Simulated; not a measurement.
**GeI4: reading a single point**

```
Ge I
1.0
     5.91068    0.08471   -0.04110
     0.08471    5.97235    0.00394
    -0.04110    0.00394    5.97009
Ge I
1 4
Direct
  0.02929 0.03213 0.03407
  0.24779 0.23276 0.20716
  0.74200 0.72820 0.25150
  0.22215 0.77543 0.76988
  0.73767 0.23904 0.67901
```

The numbers come from plane-wave PAW DFT: PBE, no spin polarisation, 420 eV, 3×3×3 (shifted by 0.5, 0.5, 0.5 steps) k points, fermi-dirac occupations (width 0.1 eV). Nothing was relaxed.

Task: Give the Bader charges.

Result: Bader charges in e: Ge +0.83, I -0.32 to -0.02. In the mean Ge gives up most and I takes most.

Task: What do density and ELF say about some of the short contacts?

Result: Ge–I at 2.06 Å: least valence density 1.09 e/Å³ and ELF 0.61 there. These are pseudo-fields; inside the PAW spheres they differ from the all-electron ones.

Task: Which atom feels the largest force, and which way?

Result: The largest is on Ge1: 12.48 eV/Å, components (-8.58, -6.84, -5.94). It makes 176° with the line to a nearest neighbour, I2 at 2.06 Å, pointing away from it.

Task: What does the stress say?

Result: The pressure is 6.0 GPa (compression positive), so with the atoms held at these fractions the cell would first expand; the forces are large, so a full relaxation may end otherwise. The principal stresses -2.1, 2.1, 17.8 GPa differ, so its shape would change too.

Task: What is the formation energy?

Result: 0.33 eV an atom against the elements' usual phases (free molecules for gases, crystals otherwise, with no correction for O₂ or N₂), so at this geometry it isn't bound against them. Relaxing would lower it.

Task: Is there a gap?

Result: Counting bands on this mesh leaves a gap of 0.17 eV, but it is narrow, so a finer mesh and a narrower smearing would have to settle it.

Origin: a known structure type with other elements, at an estimated volume, so it need not be a known compound. Caveats: the k mesh is coarse if the cell is a metal; atoms or cell far from equilibrium; the gap is not wide against the smearing.

The run behind this (5 atoms in its input) needed 76 s on one thread (processor not recorded). The program was a development build.
